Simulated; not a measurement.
Level of theory: DFT PBE, scalar-relativistic, plane waves, PAW. Settings: cutoff 420 eV, Γ-centred meshes spaced at most about 0.3 Å⁻¹ (2π included), Gaussian smearing. No spin polarisation.

All energies are static (0 K, no zero-point motion).

Two forms of Zn₅Se₂S₃ were relaxed alike.

A.

```yaml
crystal:
  lattice:
    - [-1.96548, 1.96548, 13.89495]
    - [1.96548, -1.96548, 13.89495]
    - [1.96548, 1.96548, -13.89495]
  atoms:
    - { symbol: Zn, position: [0.34569, 0.84569, 0.50000] }
    - { symbol: Zn, position: [0.95206, 0.45206, 0.50000] }
    - { symbol: Zn, position: [0.54794, 0.04794, 0.50000] }
    - { symbol: Zn, position: [0.15431, 0.65431, 0.50000] }
    - { symbol: Zn, position: [0.75000, 0.25000, 0.50000] }
    - { symbol: Se, position: [0.89888, 0.89888, 0.00000] }
    - { symbol: Se, position: [0.10112, 0.10112, 0.00000] }
    - { symbol: S, position: [0.70217, 0.70217, 0.00000] }
    - { symbol: S, position: [0.29783, 0.29783, 0.00000] }
    - { symbol: S, position: [0.50000, 0.50000, 0.00000] }
```

B.

```yaml
crystal:
  lattice:
    - [-1.96597, 1.96597, 13.88756]
    - [1.96597, -1.96597, 13.88756]
    - [1.96597, 1.96597, -13.88756]
  atoms:
    - { symbol: Zn, position: [0.70224, 0.70224, 0.00000] }
    - { symbol: Zn, position: [0.29776, 0.29776, 0.00000] }
    - { symbol: Zn, position: [0.89348, 0.89348, 0.00000] }
    - { symbol: Zn, position: [0.50000, 0.50000, 0.00000] }
    - { symbol: Zn, position: [0.10652, 0.10652, 0.00000] }
    - { symbol: Se, position: [0.44678, 0.94678, 0.50000] }
    - { symbol: Se, position: [0.05322, 0.55322, 0.50000] }
    - { symbol: S, position: [0.25000, 0.75000, 0.50000] }
    - { symbol: S, position: [0.84562, 0.34562, 0.50000] }
    - { symbol: S, position: [0.65438, 0.15438, 0.50000] }
```

Question: Which arrangement of the elements on these sites is preferred, and by what margin?

Answer: They are level within the accuracy (1 meV/atom apart, with B the lower in these runs). The two share one framework of sites and differ in which element sits where. A has Se and S ordered on zinc blende sites, space group I-4m2 (No. 119), 21.5 Å³/atom and a gap of 1.56 eV on its mesh; B has Se and S ordered on zinc blende sites, space group I-4m2 (No. 119), 21.5 Å³/atom and a gap of 1.54 eV. Counting S or Se atoms around Zn (for each partner element, those within 1.25 times its shortest distance or 1.15 times the sum of covalent radii, where it is the nearest in units of that sum or under 1.3), A and B both have Zn 4. In A, Zn on a site of symmetry 2mm is surrounded by 2 S at 2.37 Å and 2 Se at 2.46 Å; around Se lie 4 Zn at 2.46 Å; around S on a site of symmetry 2mm lie 4 Zn at 2.37 Å; 3 more sites not described. In B, around Zn on a site of symmetry 2mm lie 4 S at 2.37 Å; Se is surrounded by 4 Zn at 2.46 Å; S on a site of symmetry -4m2 has 4 Zn at 2.37 Å; 3 more sites not described. Both come from invented guesses. Shaken at random and relaxed again, A came back. Shaken at random and relaxed again, B came back.

Kohn–Sham gaps at this level usually fall short of measured ones.
